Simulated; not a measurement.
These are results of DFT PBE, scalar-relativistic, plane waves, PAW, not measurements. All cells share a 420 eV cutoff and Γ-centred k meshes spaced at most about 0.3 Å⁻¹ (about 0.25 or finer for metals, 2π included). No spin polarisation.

All energies are static (0 K, no zero-point motion).

Question: Order these relaxed structures of La2SnO4 by energy, lowest first, with the energy over the lowest of them.
A.

```
CELL_PARAMETERS angstrom
1.94300 1.12179 9.07307
-1.94300 1.12179 9.07307
0.00000 -2.24358 9.07307
ATOMIC_POSITIONS crystal
La 0.22509 0.22509 0.22509
La 0.77491 0.77491 0.77491
Sn 0.00000 0.00000 0.00000
O 0.13385 0.13385 0.13385
O 0.86615 0.86615 0.86615
O 0.38628 0.38628 0.38628
O 0.61372 0.61372 0.61372
```

B.

```
CELL_PARAMETERS angstrom
3.95787 0.00000 0.00000
1.97085 3.44920 0.00000
0.02649 0.23422 9.43057
ATOMIC_POSITIONS crystal
La 0.89402 0.77879 0.66605
La 0.21621 0.14050 0.33666
Sn 0.70422 0.17264 0.00279
O 0.88480 0.80108 0.40594
O 0.22152 0.12607 0.59253
O 0.53752 0.49755 0.18087
O 0.54171 0.48338 0.81517
```

C.

```
CELL_PARAMETERS angstrom
-2.14418 2.14418 6.35071
2.14418 -2.14418 6.35071
2.14418 2.14418 -6.35071
ATOMIC_POSITIONS crystal
La 0.34111 0.34111 0.00000
La 0.65889 0.65889 0.00000
Sn 0.00000 0.00000 0.00000
O 0.50000 0.00000 0.50000
O 0.00000 0.50000 0.50000
O 0.75000 0.25000 0.50000
O 0.25000 0.75000 0.50000
```

Answer: B (0 meV/atom), A (79 meV/atom), C (143 meV/atom). Forms: B P1; A R-3m; C I4/mmm. Counting O atoms around La and Sn (those within 1.25 times the shortest such distance or 1.15 times the sum of covalent radii, 1.27 where that leaves under three; a plus sign parts nearer from farther groups; the shortest distance is added where it exceeds 1.18 times the sum of covalent radii; a slash parts the counts of unlike sites): B has La 4+3/7, Sn 2; A has La 7, Sn 6 from 2.7 Å; C has La 4+4, Sn 4. Origin: A and C, invented; B, invented, then shaken at random and relaxed again. The lowest form computed isn't among them: it has space group I4mm (No. 107), 17.4 Å³/atom and lies 11 meV/atom below the best shown.

Cells relaxed within their symmetry can be saddle points. Some candidate types were left out of the draw beforehand, so a known form may be missing.
